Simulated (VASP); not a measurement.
# MgZn2O3 (P3m1) in VASP: density of states with PBE

Aim: the density of states of MgZn2O3 with PBE.

Program: VASP 6.6.1. These are calculated values, not measurements. Logs are shortened: lines on timing, memory, paths and dates and some standing lists are left out, and cuts for length are marked.

### Step 1. Starting point

The structure is trigonal, space group P3m1 (No. 156). The conventional cell has a = 3.271 Å, b = 3.271 Å, c = 7.974 Å, α = 90.00°, β = 90.00°, γ = 120.00°. Mg (site symmetry 3m) has 4 O at 1.99 Å as nearest neighbours. Zn (site symmetry 3m) is surrounded by 4 O at 2.00 to 2.01 Å. Zn (site symmetry 3m) is surrounded by 4 O at 2.00 to 2.01 Å. O (site symmetry 3m) is surrounded by 3 Mg at 1.99 Å and 1 Zn at 2.00 Å. O (site symmetry 3m) is surrounded by 4 Zn at 2.00 to 2.01 Å. Around O (site symmetry 3m) lie 1 Mg at 1.99 Å and 3 Zn at 2.01 Å.

The cell was built by a generator and needn't be a form met in nature.

### Step 2. Density of states, PBE

POSCAR

```
MgZn2O3                                 
1.0
    3.2710993618      0.0000000000      0.0000000000
   -1.6355496859      2.8328551457     -0.0000000000
   -0.0000000000      0.0000000000      7.9743272012
  Mg              Zn              O             
     1     2     3
Direct
     1.0000000000000000    0.0000000000000000    0.9971629443599812
     0.6666666699999979    0.3333333300000021    0.6688221630860797
     0.3333333300000021    0.6666666699999979    0.3330002435731726
     0.6666666699999979    0.3333333300000021    0.9200709898142557
     0.3333333300000021    0.6666666699999979    0.5840603627987780
     1.0000000000000000    0.0000000000000000    0.2470090463677208
```

INCAR.step1

```
PREC = Accurate ; ENCUT = 520
EDIFF = 1E-6 ; ISMEAR = 0
SIGMA = 0.03 ; LREAL = F
LASPH = T ; NELM = 100
ALGO = Normal ; ISIF = 2
LWAVE = F ; LCHARG = T
GGA = PE ; NBANDS = 31
KPAR = 2
```

KPOINTS.step1

```
Automatic mesh
0
Gamma
  8 8 4
```

INCAR.step2

```
PREC = Accurate ; ENCUT = 520
EDIFF = 1E-6 ; ISMEAR = -5
SIGMA = 0.03 ; LREAL = F
LASPH = T ; NELM = 100
ALGO = Normal ; ISIF = 2
LWAVE = F ; LCHARG = F
GGA = PE ; LORBIT = 11
NBANDS = 31 ; KPAR = 2
NEDOS = 2001 ; ICHARG = 11
```

KPOINTS.step2

```
Automatic mesh
0
Gamma
  12 12 6
```

Potentials or basis: VASP PAW PBE potentials, release 64 (Mg, Zn, O).

Started as:

```
$ cat potpaw_PBE.64/Mg/POTCAR potpaw_PBE.64/Zn/POTCAR potpaw_PBE.64/O/POTCAR > POTCAR
$ cp INCAR.step1 INCAR
$ cp KPOINTS.step1 KPOINTS
$ mpirun -np 2 vasp_std > vasp.out
$ cp INCAR.step2 INCAR
$ cp KPOINTS.step2 KPOINTS
$ mpirun -np 2 vasp_std > vasp.out
```

OUTCAR:

```text
PREC = Accurate
   ENCUT = 520
   EDIFF = 1E-6
   ISMEAR = -5
   LREAL = F
   LASPH = T
   NELM = 100
   ISIF = 2
   GGA = PE
   LORBIT = 11
   ICHARG = 11

 ion  position               nearest neighbor table
   1  0.000  0.000  0.997-   4 1.99   4 1.99   4 1.99   6 1.99   2 3.23   2 3.23   2 3.23   3 3.28
                             3 3.28   3 3.28
   2  0.667  0.333  0.669-   4 2.00   5 2.01   5 2.01   5 2.01   1 3.23   1 3.23   1 3.23
   3  0.333  0.667  0.333-   5 2.00   6 2.01   6 2.01   6 2.01   1 3.28   1 3.28   1 3.28
   4  0.667  0.333  0.920-   1 1.99   1 1.99   1 1.99   2 2.00
   5  0.333  0.667  0.584-   3 2.00   2 2.01   2 2.01   2 2.01
   6  0.000  0.000  0.247-   1 1.99   3 2.01   3 2.01   3 2.01

  LATTYP: Found a hexagonal cell.
 ALAT       =     3.2710993618
 C/A-ratio  =     2.4378125881

  Lattice vectors:

 A1 = (   3.2710993618,   0.0000000000,   0.0000000000)
 A2 = (  -1.6355496859,   2.8328551457,   0.0000000000)
 A3 = (   0.0000000000,   0.0000000000,   7.9743272012)

Analysis of symmetry for initial positions (statically):
=====================================================================
 Subroutine PRICEL returns:
 Original cell was already a primitive cell.

 Routine SETGRP: Setting up the symmetry group for a
 hexagonal supercell.

 Subroutine GETGRP returns: Found  6 space group operations
 (whereof  6 operations were pure point group operations)
 out of a pool of 24 trial point group operations.

The static configuration has the point symmetry C_3v.

Analysis of symmetry for dynamics (positions and initial velocities):
=====================================================================
 Subroutine PRICEL returns:
 Original cell was already a primitive cell.

 Routine SETGRP: Setting up the symmetry group for a
 hexagonal supercell.

 Subroutine GETGRP returns: Found  6 space group operations
 (whereof  6 operations were pure point group operations)
 out of a pool of 24 trial point group operations.

The dynamic configuration has the point symmetry C_3v.

 Subroutine INISYM returns: Found  6 space group operations
 (whereof  6 operations are pure point group operations),
 and found     1 'primitive' translations

----------------------------------------------------------------------------------------

                                     Primitive cell

  volume of cell :      73.8945

  direct lattice vectors                    reciprocal lattice vectors
     3.271099362  0.000000000  0.000000000     0.305707620  0.176500377  0.000000000
    -1.635549686  2.832855146  0.000000000     0.000000000  0.353000753  0.000000000
     0.000000000  0.000000000  7.974327201     0.000000000  0.000000000  0.125402429

  length of vectors
     3.271099362  3.271099364  7.974327201     0.353000753  0.353000753  0.125402429

  position of ions in fractional coordinates (direct lattice)
     0.000000000  0.000000000  0.997162944
     0.666666670  0.333333330  0.668822163
     0.333333330  0.666666670  0.333000244
     0.666666670  0.333333330  0.920070990
     0.333333330  0.666666670  0.584060363
     0.000000000  0.000000000  0.247009046

  ion indices of the primitive-cell ions
   primitive index   ion index
                 1           1
                 2           2
                 3           3
                 4           4
                 5           5
                 6           6

----------------------------------------------------------------------------------------

 KPOINTS: Automatic mesh

Automatic generation of k-mesh.
 Grid dimensions read from file:
 generate k-points for:   12   12    6

 Generating k-lattice:

  Cartesian coordinates                     Fractional coordinates (reciprocal lattice)
     0.025475635  0.014708365  0.000000000     0.083333333  0.000000000  0.000000000
     0.000000000  0.029416729  0.000000000     0.000000000  0.083333333  0.000000000
     0.000000000  0.000000000  0.020900405     0.000000000  0.000000000  0.166666667

  Length of vectors
     0.029416729  0.029416729  0.020900405

  Shift w.r.t. Gamma in fractional coordinates (k-lattice)
     0.000000000  0.000000000  0.000000000

 TETIRR: Found   1229 inequivalent tetrahedra from     5184

 Subroutine IBZKPT returns following result:
 ===========================================

 Found    100 irreducible k-points:

 Following reciprocal coordinates:
            Coordinates               Weight
  0.000000  0.000000  0.000000      1.000000
  0.083333  0.000000  0.000000      6.000000
  0.166667 -0.000000  0.000000      6.000000
  0.250000  0.000000  0.000000      6.000000
  0.333333 -0.000000  0.000000      6.000000
  0.416667  0.000000  0.000000      6.000000
[... 16 lines left out ...]
  0.166667 -0.000000  0.166667      6.000000
  0.000000  0.166667  0.166667      6.000000
 [... further k-points ...]
   k-points           NKPTS =    100   k-points in BZ     NKDIM =    100   number of bands    NBANDS=     31
   number of dos      NEDOS =   2001   number of ions     NIONS =      6
   total plane-waves  NPLWV =  34560
   dimension x,y,z NGX =    24 NGY =   24 NGZ =   60
   dimension x,y,z NGXF=    48 NGYF=   48 NGZF=  120
   ions per type =               1   2   3
   NGX,Y,Z   is equivalent  to a cutoff of  12.20, 12.20, 12.51 a.u.
   NGXF,Y,Z  is equivalent  to a cutoff of  24.39, 24.39, 25.02 a.u.
 SYSTEM =  unknown system
   PREC   = accura    normal or accurate (medium, high low for compatibility)
   ISTART =      0    job   : 0-new  1-cont  2-samecut
   ICHARG =     11    charge: 1-file 2-atom 10-const
   ISPIN  =      1    spin polarized calculation?
   LNONCOLLINEAR =      F non collinear calculations
   LSORBIT =      F    spin-orbit coupling
   LASPH  =      T    aspherical Exc in radial PAW
   ENCUT  =  520.0 eV  38.22 Ry    6.18 a.u.   6.08  6.08 14.83*2*pi/ulx,y,z
   NELM   =    100;   NELMIN=  2; NELMDL=  0     # of ELM steps
   EDIFF  = 0.1E-05   stopping-criterion for ELM
   LREAL  =      F    real-space projection
   EDIFFG = 0.1E-04   stopping-criterion for IOM
   NSW    =      0    number of steps for IOM
   IBRION =     -1    ionic relax: 0-MD 1-quasi-New 2-CG
   NFREE  =      0    steps in history (QN), initial steepest desc. (CG)
   ISIF   =      2    stress and relaxation
   ISYM   =      2    0-nonsym 1-usesym 2-fastsym
   POTIM  = 0.5000    time-step for ionic-motion
   TEBEG  =    0.0;   TEEND  =   0.0 temperature during run
   PSTRESS=    0.0 pullay stress
   NELECT =      44.0000    total number of electrons
   NUPDOWN=      -1.0000    fix difference up-down
   EMIN   =  10.00;   EMAX   =-10.00  energy-range for DOS
   EFERMI =   0.00;   METHOD = LEGACY
   ISMEAR =    -5;   SIGMA  =   0.03  broadening in eV -4-tet -1-fermi 0-gaus
   EFERMI_NEDOS =   21; number of points for ismear=-14 and -15
   IALGO  =     38    algorithm
   IMIX   =      4    mixing-type and parameters
     AMIX     =   0.40;   BMIX     =  1.00
     AMIX_MAG =   1.60;   BMIX_MAG =  1.00
  volume/ion in A,a.u.               =      12.32        83.11
  Fermi-wavevector in a.u.,A,eV,Ry     =   1.377278  2.602678 25.808826  1.896895
  Thomas-Fermi vector in A             =   2.502446
   LORBIT       =     11    0 simple, 1 ext, 2 COOP (PROOUT), +10 PAW based schemes
   GGA     = PE    functional components
   LHFCALC =     F    Hartree Fock is set to
   AEXX    =    0.0000 exact exchange contribution
   IVDW    =     0    specifies the selected vdW correction
   LEPSILON=     F    determine dielectric tensor
   LRPA    =     F    only Hartree local field effects (RPA)
 non-spin polarized calculation
 Fermi weights with tetrahedron method with Bloechl corrections
  energy-cutoff  :      520.00
  volume of cell :       73.89
 maximum number of plane-waves:      2040

 number of electron      44.0000052 magnetization

 Free energy of the ion-electron system (eV)
  ---------------------------------------------------
  ext. energy  EPLUGINS =         0.00000000
  ---------------------------------------------------
  free energy    TOTEN  =       -29.58024649 eV

  energy without entropy =      -29.58024649  energy(sigma->0) =      -29.58024649

 E-fermi :   1.0651     XC(G=0): -10.3473

 val. band max:        1.0507327770   @ k =   0.0000   0.0000   0.0000
 cond. band min:       2.2668784646   @ k =   0.0000   0.0000   0.0000
 fundamental gap:      1.2161456876
 Fermi energy:         1.0651286302

 k-point     1 :       0.0000    0.0000    0.0000
  band No.  band energies     occupation
      1     -16.4081      2.00000
      2     -15.9701      2.00000
      3     -15.6859      2.00000
      4      -4.4260      2.00000
      5      -4.2809      2.00000
      6      -4.2809      2.00000
[... 23 lines left out ...]
     30      14.3735      0.00000
     31      14.3735      0.00000

 k-point     2 :       0.0833    0.0000    0.0000
  band No.  band energies     occupation
      1     -16.3739      2.00000
      2     -15.9467      2.00000
      3     -15.6643      2.00000
      4      -4.4109      2.00000
      5      -4.3234      2.00000
      6      -4.2585      2.00000
[... 23 lines left out ...]
     30      14.1825      0.00000
     31      14.4609      0.00000

 k-point     3 :       0.1667   -0.0000    0.0000
  band No.  band energies     occupation
      1     -16.2783      2.00000
      2     -15.8824      2.00000
      3     -15.6053      2.00000
      4      -4.4407      2.00000
      5      -4.3221      2.00000
      6      -4.1980      2.00000
[... 703 lines left out ...]
     30      14.2293      0.00000
     31      14.3033      0.00000

 k-point    24 :       0.0000    0.1667    0.1667
  band No.  band energies     occupation
      1     -16.2687      2.00000
      2     -15.9066      2.00000
      3     -15.5907      2.00000
      4      -4.4523      2.00000
      5      -4.3219      2.00000
      6      -4.1974      2.00000
[... 23 lines left out ...]
     30      14.0024      0.00000
     31      14.2939      0.00000

 [... further k-points ...]

------------------------ aborting loop because EDIFF is reached ----------------------------------------

  FORCE on cell =-STRESS in cart. coord.  units (eV):
  Direction    XX          YY          ZZ          XY          YZ          ZX
  --------------------------------------------------------------------------------------
  -------------------------------------------------------------------------------------
  Total        0.0064768      0.0064768      0.0110685     -0.0000000     -0.0000000      0.0000000
  in kB        0.1404293      0.1404293      0.2399873     -0.0000000     -0.0000000      0.0000000
  external PRESSURE =       0.1736153 kB  Pullay stress =       0.0000000 kB

 VOLUME and BASIS-vectors are now :
 -----------------------------------------------------------------------------
  energy-cutoff  :      520.00
  volume of cell :       73.89
      direct lattice vectors                 reciprocal lattice vectors
     3.271099362  0.000000000  0.000000000     0.305707620  0.176500377  0.000000000
    -1.635549686  2.832855146  0.000000000     0.000000000  0.353000753  0.000000000
     0.000000000  0.000000000  7.974327201     0.000000000  0.000000000  0.125402429

 POSITION                                       TOTAL-FORCE (eV/Angst)
 -----------------------------------------------------------------------------------
      0.00000      0.00000      7.95170        -0.000000      0.000000     -0.001214
      1.63555      0.94429      5.33341        -0.000000      0.000000      0.003244
     -0.00000      1.88857      2.65545         0.000000      0.000000      0.000491
      1.63555      0.94429      7.33695         0.000000     -0.000000      0.001880
     -0.00000      1.88857      4.65749        -0.000000     -0.000000      0.001593
      0.00000      0.00000      1.96973        -0.000000      0.000000     -0.005994
 -----------------------------------------------------------------------------------
    total drift:                               -0.000292      0.000168     -0.000675

  FREE ENERGIE OF THE ION-ELECTRON SYSTEM (eV)
  ---------------------------------------------------
  free  energy   TOTEN  =       -29.5802464941 eV

  energy  without entropy=      -29.5802464941  energy(sigma->0) =      -29.58024649

 total charge

# of ion       s       p       d       tot
------------------------------------------
    1        0.164   0.182   0.076   0.422
    2        0.451   0.461   9.886  10.799
    3        0.449   0.457   9.886  10.792
    4        1.546   3.513   0.000   5.059
    5        1.550   3.436   0.000   4.985
    6        1.549   3.457   0.000   5.006
--------------------------------------------------
tot          5.709  11.507  19.848  37.063
```

It took 77 s on 2 MPI ranks of Intel Xeon Platinum 8488C (Sapphire Rapids), shared host; peak memory 0.31 GiB.

What came out:

| Property | Result |
| --- | --- |
| Valence electrons inside the program's atomic spheres | Mg 0.42; Zn 10.80, 10.79; O 5.06, 4.99, 5.01 |

Levels at points of the mesh, in eV from the valence-band top:
```
           k point  band 18  band 19  band 20  band 21  band 22  band 23  band 24  band 25  band 26  band 27
(0.00, 0.00, 0.00)    -0.39    -0.39    -0.16     0.00     0.00     1.22     4.36     5.39     9.39     9.77
(0.50, 0.00, 0.00)    -1.97    -1.59    -1.25    -1.20    -0.86     5.30     6.18     6.78     8.13     8.17
(0.00, 0.00, 0.50)    -0.93    -0.37    -0.37    -0.02    -0.02     2.41     2.98     6.36     8.07    12.00
(0.50, 0.00, 0.50)    -1.97    -1.89    -1.47    -0.80    -0.75     5.68     5.96     6.19     7.96     8.71
```

States per cell in windows of 1 eV (zero at the valence-band top; states under -8 eV left out):
| from (eV) | total | Zn2_d | Zn3_d | O6_p | O5_p | O4_p | Zn3_s |
| --- | --- | --- | --- | --- | --- | --- | --- |
| -8.0 | 0.00 | 0.00 | 0.00 | 0.00 | 0.00 | 0.00 | 0.00 |
| -7.0 | 0.00 | 0.00 | 0.00 | 0.00 | 0.00 | 0.00 | 0.00 |
| -6.0 | 7.65 | 2.43 | 2.46 | 0.47 | 0.82 | 0.07 | 0.11 |
| -5.0 | 12.75 | 5.35 | 5.00 | 0.45 | 0.24 | 0.40 | 0.08 |
| -4.0 | 3.53 | 0.66 | 0.84 | 0.29 | 0.29 | 0.38 | 0.12 |
| -3.0 | 4.17 | 0.54 | 0.46 | 0.51 | 0.31 | 0.88 | 0.07 |
| -2.0 | 6.37 | 0.55 | 0.56 | 1.01 | 0.86 | 1.47 | 0.03 |
| -1.0 | 3.73 | 0.41 | 0.43 | 0.79 | 0.92 | 0.33 | 0.01 |
| 0.0 | 0.00 | 0.00 | 0.00 | 0.00 | 0.00 | 0.00 | 0.00 |
| 1.0 | 0.03 | 0.00 | 0.00 | 0.00 | 0.00 | 0.00 | 0.00 |
| 2.0 | 0.19 | 0.00 | 0.00 | 0.02 | 0.01 | 0.01 | 0.02 |
| 3.0 | 0.40 | 0.00 | 0.00 | 0.03 | 0.04 | 0.02 | 0.03 |
| 4.0 | 0.74 | 0.00 | 0.00 | 0.06 | 0.07 | 0.05 | 0.06 |
| 5.0 | 1.64 | 0.02 | 0.02 | 0.11 | 0.11 | 0.08 | 0.09 |
| 6.0 | 2.02 | 0.03 | 0.04 | 0.14 | 0.13 | 0.10 | 0.09 |
| 7.0 | 1.36 | 0.03 | 0.04 | 0.10 | 0.12 | 0.08 | 0.05 |
